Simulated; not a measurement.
A 12-atom cell of Sr3CaF8 built on the fluorite structure (relaxed group Cmmm) was put through the program (plane waves). The geometry is the r2SCAN minimum.

Structure:
```xyz
12
Lattice="4.0284 -5.7108 0.0000 4.0284 5.7108 0.0000 0.0000 0.0000 4.0363" Properties=species:S:1:pos:R:3 pbc="T T T"
Sr    2.0142    2.8554    0.0000
F     2.0855   -1.3920    2.0182
F     2.0855    1.3920    2.0182
Ca    4.0284    0.0000    2.0182
F     4.0284   -4.2760    0.0000
F     4.0284   -1.3522    0.0000
Sr    0.0000    0.0000    2.0182
F     4.0284    1.3522    0.0000
F     4.0284    4.2760    0.0000
Sr    2.0142   -2.8554    0.0000
F     5.9712   -1.3920    2.0182
F     5.9712    1.3920    2.0182
```

Abridged output:
```
scf.n_extra_bands = 7 over 48 filled bands (N_el = 96.0): the run solves 55 bands
Pseudopotential: Sr, paw, valence charge 10, recommended cutoff 420 eV (normal)
Pseudopotential: F, paw, valence charge 7, recommended cutoff 420 eV (normal)
Pseudopotential: Ca, paw, valence charge 10, recommended cutoff 420 eV (normal)
Functional definition: PBE
Crystal: 12 atoms, lattice volume = 185.712 Å³
Basis set: ecut = 420 eV, 3663 PW (Γ)
Bands: 55, of which v1, the nominal top of the filled ones, is band 48 counted from 1 (47 counted from 0)
Symmetry: 8 space group operations
Space group: Cmmm (ITA 65)
k-points: 28 of 96
preconditioner: auto → Resta (q_TF=auto, 2.444 Å⁻¹)  ε∞=3.3  [insulator: Δε(μ)=6.881 eV  σ=0.020 eV  ℏωp=25.6 eV]
Free energy (F): -18941.245404 eV
Fermi energy:    6.816775 eV
--- Per-component energies (eV) ---
  E_band       = -612.670559
  E_kinetic    = 2678.912555
  E_local      = -7210.101695
  E_nonlocal   = 1257.572867
  E_hartree    = 2432.226213
  E_xc         = -1305.145010
  E_vxc        = -1487.787092
  E_paw        = -10546.976340
  E_vpaw       = -715.726076
  E_ewald      = -6247.750619
--- Forces (eV/Å), atoms counted from 1 ---
  atom   1  Sr      0.00000      0.00000      0.00000
  atom   2  F     -0.01259    -0.01253      0.00000
  atom   3  F     -0.01259      0.01253      0.00000
  atom   4  Ca      0.00000      0.00000      0.00000
  atom   5  F       0.00000      0.00332      0.00000
  atom   6  F       0.00000    -0.01833      0.00000
  atom   7  Sr      0.00000      0.00000      0.00000
  atom   8  F       0.00000      0.01833      0.00000
  atom   9  F       0.00000    -0.00332      0.00000
  atom  10  Sr      0.00000      0.00000      0.00000
  atom  11  F       0.01259    -0.01253      0.00000
  atom  12  F       0.01259      0.01253      0.00000
--- Stress (GPa, compression-positive) ---
        2.610125       0.000000       0.000000
        0.000000       2.606858       0.000000
        0.000000       0.000000       2.611140
  P = ⅓ Tr σ = 2.6094 GPa (26.094 kbar)
--- Band table (eV; the first three rows and the last of 28) ---
  k-point 0: bands = […, 2.9874, 3.0084, 3.1292, 3.1602, 3.1642, 3.3525, 10.2515, 11.4416, 12.6243, 12.6477, …]
  k-point 1: bands = […, 3.0165, 3.0513, 3.0542, 3.0948, 3.1377, 3.3295, 10.7029, 11.5812, 12.3469, 12.4223, …]
  k-point 2: bands = […, 3.0066, 3.0930, 3.1149, 3.1432, 3.1664, 3.2965, 11.6079, 11.8213, 11.9338, 11.9766, …]
  k-point 27: bands = […, 2.9229, 2.9588, 3.0265, 3.0521, 3.2933, 3.3440, 11.2592, 11.5593, 12.7193, 12.8678, …]
```

Task: Reconstruct the input, leaving the band path aside.

Result:
```yaml
crystal:
  # lattice and atoms as above
kpoints:
  mp_grid: { grid: [4, 4, 6] }
hamiltonian:
  xc: pbe
scf:
  occupations: { method: fermi_dirac, width: 0.02 }
  n_extra_bands: 7
output:
  forces: true
  stress: true
  eigenvalues: true
```
A single point prints forces and stress when the output block asks for them. Keys that aren't typed take their defaults; thresholds and the kind of smearing can't be read off these lines.

It took 7.9 s on 1 × NVIDIA H100 80GB HBM3 with 2 threads of AMD EPYC 7R13 Processor (Zen 3) (shared host); peak host memory 1.1 GiB.

Spin-unpolarised throughout. Whether this structure exists isn't addressed.
